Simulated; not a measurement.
All numbers below come from DFT PBE, scalar-relativistic, plane waves, PAW. All cells share a 420 eV cutoff and Γ-centred k meshes spaced about 0.3 Å⁻¹ or finer (0.25 for metals, 2π included). No spin polarisation.

These are static total energies at zero pressure.

Two relaxed structures of ScGa3N2:

A.

```yaml
crystal:
  lattice:
    - [3.18285, 0.00000, 0.00000]
    - [-1.59142, 2.75643, 0.00000]
    - [0.00000, 0.00000, 9.05720]
  atoms:
    - { symbol: Sc, position: [0.00000, 0.00000, 0.00000] }
    - { symbol: Ga, position: [0.00000, 0.00000, 0.50000] }
    - { symbol: Ga, position: [0.66667, 0.33333, 0.27499] }
    - { symbol: Ga, position: [0.33333, 0.66667, 0.72501] }
    - { symbol: N, position: [0.33333, 0.66667, 0.14181] }
    - { symbol: N, position: [0.66667, 0.33333, 0.85819] }
```

B.

```yaml
crystal:
  lattice:
    - [3.39358, 0.00000, 0.00000]
    - [-1.69679, 2.93893, 0.00000]
    - [0.00000, 0.00000, 9.47968]
  atoms:
    - { symbol: Sc, position: [0.00000, 0.00000, 0.00000] }
    - { symbol: Ga, position: [0.33333, 0.66667, 0.30311] }
    - { symbol: Ga, position: [0.66667, 0.33333, 0.69689] }
    - { symbol: Ga, position: [0.00000, 0.00000, 0.50000] }
    - { symbol: N, position: [0.33333, 0.66667, 0.11412] }
    - { symbol: N, position: [0.66667, 0.33333, 0.88588] }
```

Problem. Which would you expect to be lower, and how large is the difference?

Solution. A is lower, by 111 meV/atom. A has space group P-3m1 (No. 164), 13.2 Å³/atom and no gap on its mesh; B has space group P-3m1 (No. 164), 15.8 Å³/atom and no gap. Counting N atoms around Ga and Sc (those within 1.25 times the shortest such distance or 1.15 times the sum of covalent radii, 1.27 where that leaves under three; the shortest distance is added where it exceeds 1.18 times the sum of covalent radii; a slash parts the counts of unlike sites), A has Sc 6, Ga 3/6 from 3.7 Å and B has Sc 6, Ga 1/6 from 4.1 Å. The denser one is the lower, and pressure would at first widen the difference. In A, around Sc lie 6 N at 2.24 Å, 6 Ga at 3.10 Å and 6 Sc at 3.18 Å; around Ga on a site of symmetry -3m lie 6 Ga at 2.74 Å and 6 Ga at 3.18 Å; around N lie 3 Ga at 2.20 Å and 3 Sc at 2.24 Å; 1 more site not described. In B, Sc is surrounded by 6 N at 2.24 Å, 6 Sc at 3.39 Å and 6 Ga at 3.48 Å; Ga on a site of symmetry 3m has 1 N at 1.79 Å and 3 Ga at 2.71 Å; N is surrounded by 1 Ga at 1.79 Å and 3 Sc at 2.24 Å; 1 more site not described. Both come from trial cells of a structure search, whose lowest cell (Amm2, 14.0 Å³/atom) lies 15 meV/atom below the lower of the two.

Trial moments fell under 0.15 μB along the way in P-3m1; another start might hold them. With atoms moved at random, A came back. B had no clear such test and can be a saddle point. Some types were kept out of the candidates beforehand, so the set may lack a known form.

Wall time of the runs, where recorded: PBE single point (4 runs, 6 atoms), 5.2 to 6.3 s each on one thread; PBE cell relaxation (3 runs, 6 to 12 atoms), 25 s to 10 min each on 1 to 4 threads. They ran on Intel Xeon 6975P-C (Granite Rapids). Launch command of the longest: `dft run input.yaml --threads 4 --pin off --max-ram 10240MiB --backend cpu --events-out ev --progress --plain --runs-dir out`. Each time covers all that its run computed. The hosts were shared, and the program was a development build.
